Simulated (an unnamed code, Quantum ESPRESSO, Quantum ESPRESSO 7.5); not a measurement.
**Ballistic transmission: Zn chain with one Co atom in line**

Aim: the zero-bias transmission with pwcond for this junction: Zn chain with one Co atom in line.

Program: Quantum ESPRESSO 7.5. Level of theory: plane-wave DFT, LDA, GBRV ultrasoft pseudopotentials (cross-check by the unnamed code with PAW datasets). Results are calculated unless marked as measured.

**1. The starting structure**

The cell holds 13 atoms: 12 Zn and 1 Co. Its edges and angles: a = 7.500 Å, b = 7.500 Å, c = 33.309 Å, α = 90.0°, β = 90.0°, γ = 90.0°. Regions: left lead, 6 atoms (6 Zn); channel, 1 atom (1 Co); right lead, 6 atoms (6 Zn). Vacuum lies along a and b. The structure is stacked along c, and the current runs across the ab planes.

**2. SCF with pw.x**

One periodic cell holds a stretch of lead, the junction and more lead; the atoms stay as built.

File scf.in:

```
&control
  prefix = 'scf'
  outdir = './out'
  pseudo_dir = './pseudo'
  calculation = 'scf'
  tprnfor = .true.
/
&system
  ibrav = 0
  nat = 13
  ntyp = 2
  ecutwfc = 34
  ecutrho = 170
  occupations = 'smearing'
  smearing = 'mv'
  degauss = 0.01
  nspin = 2
  starting_magnetization(2) = 0.33
/
&electrons
  conv_thr = 1e-07
  mixing_beta = 0.25
  electron_maxstep = 120
  mixing_mode = 'local-TF'
/
ATOMIC_SPECIES
  Zn  65.3800  zn_lda_v1.uspp.F.UPF
  Co  58.9332  co_lda_v1.2.uspp.F.UPF
CELL_PARAMETERS angstrom
  7.50000000000000 0.00000000000000 0.00000000000000
  0.00000000000000 7.50000000000000 0.00000000000000
  0.00000000000000 0.00000000000000 33.30860000000001
ATOMIC_POSITIONS crystal
  Zn  0.500000000000 0.500000000000 0.000000000000
  Zn  0.500000000000 0.500000000000 0.078057918976
  Zn  0.500000000000 0.500000000000 0.156115837952
  Zn  0.500000000000 0.500000000000 0.234173756928
  Zn  0.500000000000 0.500000000000 0.312231675904
  Zn  0.500000000000 0.500000000000 0.390289594879
  Co  0.500000000000 0.500000000000 0.460971040512
  Zn  0.500000000000 0.500000000000 0.531652486145
  Zn  0.500000000000 0.500000000000 0.609710405121
  Zn  0.500000000000 0.500000000000 0.687768324096
  Zn  0.500000000000 0.500000000000 0.765826243072
  Zn  0.500000000000 0.500000000000 0.843884162048
  Zn  0.500000000000 0.500000000000 0.921942081024
K_POINTS automatic
  1 1 3 0 0 0
```

On the command line:

```bash
OMP_NUM_THREADS=1 mpirun -n 4 pw.x -nk 1 -in scf.in > scf.out
```

The program printed:

```text
Program PWSCF v.7.5 starts
[citation notice left out]

     Parallel version (MPI & OpenMP), running on       4 processor cores
     Number of MPI processes:                 4
     Threads/MPI process:                     1

     MPI processes distributed on     1 nodes
[...]
Current dimensions of program PWSCF are:
     Max number of different atomic species (ntypx) = 10
     Max number of k-points (npk) =  40000
     Max angular momentum in pseudopotentials (lmaxx) =  4
     Message from routine setup:
     using ibrav=0 with symmetry is DISCOURAGED, use correct ibrav instead

     R & G space division:  proc/nbgrp/npool/nimage =       4
     Subspace diagonalization in iterative solution of the eigenvalue problem:
     one sub-group per band group will be used
     scalapack distributed-memory algorithm (size of sub-group:  2*  2 procs)

     Parallelization info
     --------------------
     sticks:   dense  smooth     PW     G-vecs:    dense   smooth      PW
     Min         677     544    138               118309    84672   10770
     Max         678     545    139               118332    84687   10783
     Sum        2709    2177    553               473265   338713   43101

     Using Slab Decomposition

     bravais-lattice index     =            0
     lattice parameter (alat)  =      14.1729  a.u.
     unit-cell volume          =   12643.7386 (a.u.)^3
     number of atoms/cell      =           13
     number of atomic types    =            2
     number of electrons       =       257.00
     number of Kohn-Sham states=          155
     kinetic-energy cutoff     =      34.0000  Ry
     charge density cutoff     =     170.0000  Ry
     scf convergence threshold =      1.0E-07
     mixing beta               =       0.2500
     number of iterations used =            8  local-TF  mixing
     Exchange-correlation= SLA  PZ   NOGX NOGC
                           (   1   1   0   0   0   0   0)

     celldm(1)=  14.172946  celldm(2)=   0.000000  celldm(3)=   0.000000
     celldm(4)=   0.000000  celldm(5)=   0.000000  celldm(6)=   0.000000

     crystal axes: (cart. coord. in units of alat)
               a(1) = (   1.000000   0.000000   0.000000 )
               a(2) = (   0.000000   1.000000   0.000000 )
               a(3) = (   0.000000   0.000000   4.441147 )

     reciprocal axes: (cart. coord. in units 2 pi/alat)
               b(1) = (  1.000000  0.000000  0.000000 )
               b(2) = (  0.000000  1.000000  0.000000 )
               b(3) = (  0.000000  0.000000  0.225167 )

     PseudoPot. # 1 for Zn read from file:
     ./pseudo/zn_lda_v1.uspp.F.UPF
     Pseudo is Ultrasoft, Zval = 20.0
     Generated by new atomic code, or converted to UPF format
     Using radial grid of  943 points,  6 beta functions with:
                l(1) =   0
                l(2) =   0
                l(3) =   1
                l(4) =   1
                l(5) =   2
                l(6) =   2
     Q(r) pseudized with  8 coefficients,  rinner =    1.100   1.100   1.100
                                                       1.100   1.100

     PseudoPot. # 2 for Co read from file:
     ./pseudo/co_lda_v1.2.uspp.F.UPF
     Pseudo is Ultrasoft + core correction, Zval = 17.0
     Generated by new atomic code, or converted to UPF format
     Using radial grid of  863 points,  6 beta functions with:
                l(1) =   0
                l(2) =   0
                l(3) =   1
                l(4) =   1
                l(5) =   2
                l(6) =   2
     Q(r) pseudized with  8 coefficients,  rinner =    1.200   1.200   1.200
                                                       1.200   1.200

     atomic species   valence    mass     pseudopotential
     Zn               20.00    65.38000     Zn( 1.00)
     Co               17.00    58.93320     Co( 1.00)

     Starting magnetic structure
     atomic species   magnetization
     Zn              0.000
     Co              0.330

      8 Sym. Ops. (no inversion) found

   Cartesian axes

     site n.     atom                  positions (alat units)
         1        Zn     tau(   1) = (   0.5000000   0.5000000   0.0000000  )
         2        Zn     tau(   2) = (   0.5000000   0.5000000   0.3466667  )
         3        Zn     tau(   3) = (   0.5000000   0.5000000   0.6933333  )
         4        Zn     tau(   4) = (   0.5000000   0.5000000   1.0400000  )
         5        Zn     tau(   5) = (   0.5000000   0.5000000   1.3866667  )
         6        Zn     tau(   6) = (   0.5000000   0.5000000   1.7333333  )
         7        Co     tau(   7) = (   0.5000000   0.5000000   2.0472400  )
         8        Zn     tau(   8) = (   0.5000000   0.5000000   2.3611467  )
         9        Zn     tau(   9) = (   0.5000000   0.5000000   2.7078133  )
        10        Zn     tau(  10) = (   0.5000000   0.5000000   3.0544800  )
        11        Zn     tau(  11) = (   0.5000000   0.5000000   3.4011467  )
        12        Zn     tau(  12) = (   0.5000000   0.5000000   3.7478133  )
        13        Zn     tau(  13) = (   0.5000000   0.5000000   4.0944800  )

     number of k points=     2  Marzari-Vanderbilt smearing, width (Ry)=  0.0100
                       cart. coord. in units 2pi/alat
        k(    1) = (   0.0000000   0.0000000   0.0000000), wk =   0.3333333
        k(    2) = (   0.0000000   0.0000000   0.0750557), wk =   0.6666667

     Dense  grid:   473265 G-vectors     FFT dimensions: (  60,  60, 270)

     Smooth grid:   338713 G-vectors     FFT dimensions: (  54,  54, 240)

     Estimated max dynamical RAM per process >     678.88 MB

     Estimated total dynamical RAM >       2.65 GB

     Check: negative core charge=   -0.000002
     Generating pointlists ...
     new r_m :   0.1295 (alat units)  1.8352 (a.u.) for type    1
     new r_m :   0.1295 (alat units)  1.8352 (a.u.) for type    2

     Initial potential from superposition of free atoms

     starting charge     255.9987, renormalised to     257.0000

     negative rho (up, down):  7.430E-04 3.656E-04
     Starting wfcs are  169 randomized atomic wfcs

     total cpu time spent up to now is        6.9 secs

     per-process dynamical memory:   240.1 Mb

     Self-consistent Calculation

     iteration #  1     ecut=    34.00 Ry     beta= 0.25
     Davidson diagonalization with overlap
     ethr =  1.00E-02,  avg # of iterations = 11.8

     negative rho (up, down):  4.939E-02 4.213E-02

     total cpu time spent up to now is       31.9 secs

     total energy              =   -5827.68699515 Ry
[...]
-81.6597 -81.5787 -81.5783 -81.1481 -81.1481 -81.1473 -81.1473 -81.1027
   -81.1027 -57.4361 -57.4361 -57.3525  -9.6170  -9.5212  -9.3939  -9.2592
    -9.2592  -9.2504  -9.2097  -9.2097  -9.1417  -9.1417  -9.1105  -9.1044
    -9.1036  -9.0895  -9.0891  -9.0705  -9.0704  -9.0663  -9.0663  -9.0514
    -9.0514  -9.0355  -9.0354  -9.0248  -9.0247  -8.9875  -8.9875  -8.9839
    -8.9838  -8.9836  -8.9835  -8.9647  -8.9101  -8.9101  -8.8478  -8.8397
    -8.8397  -8.7997  -8.7995  -8.7993  -8.7992  -8.7804  -8.7804  -8.7293
    -8.7033  -8.7033  -8.7015  -8.7015  -8.6633  -8.6211  -8.3269  -8.2789
    -8.2787  -8.2776  -8.2767  -8.2670  -8.2670  -8.2552  -8.2541  -8.2541
    -6.6333  -6.4923  -6.2932  -6.0326  -5.7893  -5.3631  -5.1559  -4.4292
    -4.2284  -3.1756  -2.9388  -1.5229  -1.4830  -1.4830  -1.4635  -1.2510
    -1.1322  -1.0040  -1.0040  -0.9502  -0.8068  -0.8068  -0.5740  -0.5740
    -0.2045  -0.2045  -0.0149  -0.0149   0.2455   0.6115   0.6115   0.6742
     0.6742   0.7030   0.9066   1.0987   1.3358   1.6189   1.6189   1.6329
     1.6329   1.6333   1.8490

          k = 0.0000 0.0000 0.0751 ( 42357 PWs)   bands (ev):

  -127.2789-127.2782-127.2774-127.2772-127.2638-127.2637-127.2039-127.2037
  -127.0196-127.0196-126.5206-126.5205 -93.6199 -81.9215 -81.9215 -81.9210
   -81.9210 -81.9206 -81.9206 -81.9204 -81.9204 -81.9067 -81.9067 -81.9064
   -81.9064 -81.8461 -81.8461 -81.8459 -81.8459 -81.8407 -81.8356 -81.8289
   -81.8219 -81.8142 -81.8138 -81.7580 -81.7577 -81.6600 -81.6600 -81.6598
   -81.6598 -81.5785 -81.5783 -81.1481 -81.1481 -81.1474 -81.1474 -81.1027
   -81.1025 -57.4361 -57.4361 -57.3524  -9.6166  -9.5216  -9.3927  -9.2591
    -9.2591  -9.2526  -9.2096  -9.2096  -9.1418  -9.1418  -9.1063  -9.1043
    -9.1037  -9.0895  -9.0892  -9.0704  -9.0703  -9.0661  -9.0661  -9.0514
    -9.0512  -9.0358  -9.0357  -9.0251  -9.0250  -8.9873  -8.9873  -8.9840
    -8.9839  -8.9839  -8.9837  -8.9709  -8.9101  -8.9101  -8.8401  -8.8398
    -8.8398  -8.7997  -8.7996  -8.7995  -8.7993  -8.7805  -8.7805  -8.7378
    -8.7041  -8.7041  -8.7010  -8.7010  -8.6554  -8.6245  -8.3269  -8.2790
    -8.2788  -8.2776  -8.2769  -8.2669  -8.2669  -8.2551  -8.2543  -8.2543
    -6.6332  -6.4931  -6.2888  -6.0497  -5.7446  -5.4670  -5.0018  -4.6585
    -3.9589  -3.5027  -2.5762  -2.0129  -1.4830  -1.4830  -1.2512  -1.1351
    -1.0021  -1.0021  -0.9830  -0.9502  -0.8164  -0.8164  -0.5453  -0.5453
    -0.2811  -0.2811  -0.1370   0.1131   0.1131   0.3779   0.3779   0.9068
     0.9449   0.9449   1.0972   1.1381   1.2734   1.2734   1.3435   1.6011
     1.9067   1.9431   2.0005

 ------ SPIN DOWN ----------

          k = 0.0000 0.0000 0.0000 ( 42341 PWs)   bands (ev):

  -127.2788-127.2781-127.2773-127.2771-127.2636-127.2635-127.2037-127.2036
  -127.0194-127.0193-126.5245-126.5244 -95.7549 -81.9213 -81.9213 -81.9208
   -81.9208 -81.9202 -81.9202 -81.9201 -81.9201 -81.9063 -81.9063 -81.9062
   -81.9062 -81.8457 -81.8457 -81.8456 -81.8456 -81.8408 -81.8357 -81.8289
   -81.8218 -81.8141 -81.8137 -81.7579 -81.7575 -81.6594 -81.6594 -81.6593
   -81.6593 -81.5785 -81.5781 -81.1500 -81.1500 -81.1492 -81.1492 -81.1077
   -81.1077 -59.5898 -59.5898 -59.1962  -9.6164  -9.5206  -9.3935  -9.2587
    -9.2587  -9.2497  -9.2093  -9.2093  -9.1412  -9.1412  -9.1112  -9.1040
    -9.1032  -9.0891  -9.0887  -9.0701  -9.0700  -9.0657  -9.0657  -9.0510
    -9.0509  -9.0351  -9.0350  -9.0245  -9.0243  -8.9868  -8.9868  -8.9832
    -8.9831  -8.9830  -8.9829  -8.9642  -8.9094  -8.9094  -8.8503  -8.8390
    -8.8390  -8.7978  -8.7976  -8.7975  -8.7973  -8.7798  -8.7798  -8.7290
    -8.7020  -8.7020  -8.7004  -8.7004  -8.6660  -8.6208  -8.3445  -8.2735
    -8.2729  -8.2719  -8.2708  -8.2680  -8.2680  -8.2570  -8.2512  -8.2512
    -6.6315  -6.4893  -6.2889  -6.0248  -5.7955  -5.3505  -5.2089  -4.4181
    -4.3110  -3.2502  -3.1704  -3.1042  -2.7592  -2.7479  -2.7479  -2.6725
    -1.5245  -1.4953  -1.0022  -1.0022  -0.8085  -0.8085  -0.5691  -0.5691
    -0.2152  -0.2152  -0.0220  -0.0220   0.2401   0.5903   0.5903   0.6430
     0.6430   0.6463   0.9070   1.0997   1.3355   1.5933   1.5933   1.5988
     1.5988   1.6370   1.8308

          k = 0.0000 0.0000 0.0751 ( 42357 PWs)   bands (ev):

  -127.2788-127.2781-127.2773-127.2771-127.2636-127.2635-127.2037-127.2036
  -127.0194-127.0193-126.5245-126.5244 -95.7549 -81.9213 -81.9213 -81.9208
   -81.9208 -81.9204 -81.9204 -81.9202 -81.9202 -81.9065 -81.9065 -81.9062
   -81.9062 -81.8458 -81.8458 -81.8456 -81.8456 -81.8406 -81.8354 -81.8287
   -81.8218 -81.8141 -81.8137 -81.7578 -81.7575 -81.6595 -81.6595 -81.6594
   -81.6594 -81.5782 -81.5780 -81.1501 -81.1501 -81.1494 -81.1494 -81.1077
   -81.1075 -59.5898 -59.5898 -59.1961  -9.6160  -9.5210  -9.3921  -9.2587
    -9.2587  -9.2524  -9.2092  -9.2092  -9.1412  -9.1412  -9.1060  -9.1039
    -9.1034  -9.0891  -9.0889  -9.0700  -9.0699  -9.0655  -9.0655  -9.0509
    -9.0508  -9.0354  -9.0353  -9.0247  -9.0246  -8.9866  -8.9866  -8.9833
    -8.9832  -8.9832  -8.9830  -8.9720  -8.9093  -8.9093  -8.8404  -8.8391
    -8.8391  -8.7979  -8.7977  -8.7976  -8.7975  -8.7799  -8.7799  -8.7399
    -8.7029  -8.7029  -8.6998  -8.6998  -8.6559  -8.6250  -8.3446  -8.2736
    -8.2730  -8.2719  -8.2710  -8.2679  -8.2679  -8.2568  -8.2514  -8.2514
    -6.6314  -6.4903  -6.2840  -6.0453  -5.7401  -5.4871  -5.0171  -4.7012
    -3.9884  -3.5650  -3.2503  -2.8202  -2.7594  -2.7479  -2.7479  -2.5428
    -2.0259  -1.0013  -1.0013  -0.9949  -0.8142  -0.8142  -0.5479  -0.5479
    -0.2815  -0.2815  -0.1701   0.0986   0.0986   0.3556   0.3556   0.9072
     0.9162   0.9162   1.0975   1.1123   1.2434   1.2434   1.3450   1.5966
     1.8689   1.9317   1.9716

     the Fermi energy is    -1.1555 ev

!    total energy              =   -5831.52379244 Ry
     estimated scf accuracy    <       0.00000008 Ry
     smearing contrib. (-TS)   =      -0.00184643 Ry
     internal energy E=F+TS    =   -5831.52194601 Ry

     The total energy is F=E-TS. E is the sum of the following terms:
     one-electron contribution =   -9033.19434970 Ry
     hartree contribution      =    4470.96251396 Ry
     xc contribution           =    -528.10152748 Ry
     ewald contribution        =    -741.18858278 Ry

     total magnetization       =    -1.77 Bohr mag/cell
     absolute magnetization    =     2.19 Bohr mag/cell

     convergence has been achieved in  65 iterations

     negative rho (up, down):  1.533E-04 5.614E-05

     Forces acting on atoms (cartesian axes, Ry/au):

     atom    1 type  1   force =     0.00000000    0.00000000   -0.00029529
     atom    2 type  1   force =     0.00000000    0.00000000   -0.00063902
     atom    3 type  1   force =     0.00000000    0.00000000   -0.00014319
     atom    4 type  1   force =     0.00000000    0.00000000    0.00134536
     atom    5 type  1   force =     0.00000000    0.00000000    0.00614458
     atom    6 type  1   force =     0.00000000    0.00000000   -0.00061691
     atom    7 type  2   force =     0.00000000    0.00000000    0.00000965
     atom    8 type  1   force =     0.00000000    0.00000000    0.00068773
     atom    9 type  1   force =     0.00000000    0.00000000   -0.00608234
     atom   10 type  1   force =     0.00000000    0.00000000   -0.00133005
     atom   11 type  1   force =     0.00000000    0.00000000    0.00011430
     atom   12 type  1   force =     0.00000000    0.00000000    0.00057919
     atom   13 type  1   force =     0.00000000    0.00000000    0.00022599

     Total force =     0.008950     Total SCF correction =     0.001063
     SCF correction compared to forces is large: reduce conv_thr to get better values

[...]
=------------------------------------------------------------------------------=
   JOB DONE.
=------------------------------------------------------------------------------=
```

Wall time 19 min (4 MPI ranks of Arm Neoverse V2, shared host); peak memory 2.7 GiB; 78 min of CPU time.

Read from the output:

| Quantity | Value |
| --- | --- |
| free energy | -79341.9232 eV |
| Fermi energy | -1.155 eV |
| magnetization | -1.77 μB |
| absolute magnetization | 2.19 μB |

The program's own clock; routines nest. Time by routine:

```
     routine  wall time (s)   calls
       PWSCF           1169       1
   electrons           1159       1
     c_bands          878.8      65
     cegterg          867.5     260
       h_psi          468.8    1068
        fftw          381.9  208870
    vloc_psi          329.5    1068
    sum_band          191.4      65
      calbec          101.3    1344
h_psi:calbec           67.5    1068
  add_vuspsi          67.21    1068
       s_psi          67.06    1068
        newd          49.44      66
     mix_rho          36.82      65
```

The run needed 65 iterations to bring the estimated error under 1e-07 Ry; the largest force on any atom, held or free, is 0.16 eV/Å. The cell keeps a moment of -1.8 μB.

[end of part 1 of 5]

[Logs are printed without paths, hosts, clocks, repeated set-up lines and the standing remarks that a program may print on its own settings, such as how far it seeks lower states.]

[Hosts, paths, dates, database ids (printed as entryN), source tags and the programs' standing remarks are cut or masked in the printed files.]

[Maps of the electrostatic potential energy from the unnamed code leave out the sawtooth potential of an applied field or a dipole correction, so their vacuum need not be flat; planar profiles and work functions include it.]
